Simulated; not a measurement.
Al₃SbN₂ (ordering on zincblende): the band gap by level of theory

All numbers come from a plane-wave code. (Calculated; non-magnetic; the phase may be known or hypothetical.)

Al₃SbN₂, ordered on the zincblende lattice (P3m1) with 6 atoms a cell (it has left that coordination), relaxed with r2SCAN. The symmetry is P3m1 (No. 156, trigonal); conventional cell a = 3.091 Å, c = 11.485 Å, 15.84 Å³ an atom. N is surrounded by 4 Al at 1.88–1.92 Å; N is surrounded by 4 Al at 1.89–1.91 Å; Sb is surrounded by 1 Al at 2.74 Å and 6 Sb at 3.09 Å; Al is surrounded by 4 N at 1.88–1.91 Å; Al is surrounded by 3 N at 1.89 Å and 1 Sb at 2.74 Å; Al is surrounded by 1 N at 1.92 Å.

```xyz
6
Lattice="3.0910 0.0000 0.0000 -1.5455 2.6769 0.0000 0.0000 0.0000 11.4848" Properties=species:S:1:pos:R:3 pbc="T T T"
N     0.0000    0.0000    0.6980
N     0.0000    1.7846    3.1990
Sb    1.5455    0.8923    6.5651
Al    0.0000    1.7846    1.2926
Al    1.5455    0.8923    3.8226
Al    0.0000    0.0000   10.2636
```

Relaxed lattice by functional, symmetry kept:
```tsv
functional	k mesh	a (Å)	c (Å)	volume (Å³/atom)
PBE	12×12×4	3.114	11.304	15.83
r2SCAN	12×12×2	3.091	11.485	15.84
```

On this one geometry the levels give:
```csv
level,k mesh,gap (eV),kind,edges,least direct gap (eV),rough cost
PBE,12×12×2,none (overlap 3.07),–,–,–,16 core-seconds
PBE+SOC,12×12×2,none (overlap 3.03),–,–,–,70 core-seconds
r2SCAN,12×12×2,none (overlap 3.39),–,–,–,26 core-seconds
```
All runs use a smearing of 0.02 eV.
Wave cutoffs: 420 eV, 500 eV (r2SCAN).
Points off the special ones are mesh points or PBE's searched band edges, reused at the other levels.
Costs come from shared machines and give only the order; PBE's includes the band path. The runs had 4 threads of Arm Neoverse V2, on a shared host.

r2SCAN gives no gap: the lowest nominally empty band dips 3.39 eV below the top of the last filled one (its bottom at H–A (0.25 of the way from H), the top at K–Γ (0.70 of the way from K)), so the cell is a metal or semimetal at this level. With PBE+SOC the bands overlap by 3.03 eV (counted from 1, band 34 peaks at K–Γ (0.70 of the way from K) and band 35 bottoms out at H–A (0.25 of the way from H)): no gap.

No level opens a gap, but no hybrid is among them, and semilocal functionals can close a real gap.

Only the levels marked +SOC include spin-orbit coupling.
